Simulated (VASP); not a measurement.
Write the native input for VASP 6.6.1 that does the following.

```yaml
Task: relaxation of cell and atoms
Functional: PBE
Potentials_or_basis: VASP PAW PBE potentials, release 64 (Cr_pv, B)
Cutoff: 520 eV
k_mesh: 12 × 12 × 4
Occupations: gaussian, width 0.1 eV
Spin: collinear spin, ferromagnetic start
Starting_moments: "[3.0, 3.0, 3.0, 0.0, 0.0, 0.0, 0.0] μB"
Further_INCAR_settings: ALGO = Normal; EDIFF = 1e-07; IBRION = 2; POTIM = 0.3; EDIFFG = -0.005; NSW = 60; ISIF = 3
```

The structure of Cr3B4 lies in POSCAR:

```
Cr3B4                                   
1.0
    2.9618151661     -0.0000000000      0.0000000000
   -1.4809075881      2.5650071788      0.0000000000
   -0.0000000000      0.0000000000      7.8360584508
  Cr              B             
     3     4
Direct
     0.0000000000000000    1.0000000000000000    0.3645915042092936
     0.0000000000000000    0.0000000000000000    0.6354084957907064
     0.0000000000000000    0.0000000000000000    0.0000000000000000
     0.3333333300000021    0.6666666699999979    0.8089433076677041
     0.3333333300000021    0.6666666699999979    0.1910566923322960
     0.6666666699999979    0.3333333300000021    0.1910566923322960
     0.6666666699999979    0.3333333300000021    0.8089433076677041
```

The cell was built by a generator and needn't be a form met in nature.

The input as run:

INCAR

```
SYSTEM = Cr3B4
  ALGO = Normal
  EDIFF = 1E-7
  EDIFFG = -0.005
  ENCUT = 520
  GGA = PE
  IBRION = 2
  ISIF = 3
  ISMEAR = 0
  ISPIN = 2
  KPAR = 8
  LASPH = .TRUE.
  LCHARG = .FALSE.
  LMAXMIX = 4
  LORBIT = 11
  LREAL = .FALSE.
  LWAVE = .FALSE.
  MAGMOM = 3 3 3 0 0 0 0
  NELM = 120
  NSW = 60
  POTIM = 0.3
  PREC = Accurate
  SIGMA = 0.1
```

KPOINTS

```
k-points
0
G
  12 12 4
  0 0 0
```

Potentials or basis: VASP PAW PBE potentials, release 64 (Cr_pv, B).

Command:

```bash
$ cat potpaw_PBE.64/Cr_pv/POTCAR potpaw_PBE.64/B/POTCAR > POTCAR
$ mpirun -np 8 vasp_std > vasp.out
```

It gave:

| Item | Value |
| --- | --- |
| Energy gained by relaxing | 0.0 meV/atom |
| Ionic steps | 2 |
| Pressure after relaxing | 0.0 GPa |
| Largest force after relaxing | 0.003 eV/Å |
| Band gap on the k mesh | none (metal or under the smearing width) |
| Net moment | 0.14 μB per cell |
| Site moments | Cr +0.02, +0.11; B -0.00 μB |
| Valence electrons inside the program's atomic spheres | Cr 11.10, 11.06; B 2.08 |

Run time: 42 s on 8 MPI ranks on AMD EPYC 9R45 96-Core Processor (Zen 5), on a shared host, peak memory 0.33 GiB a rank.
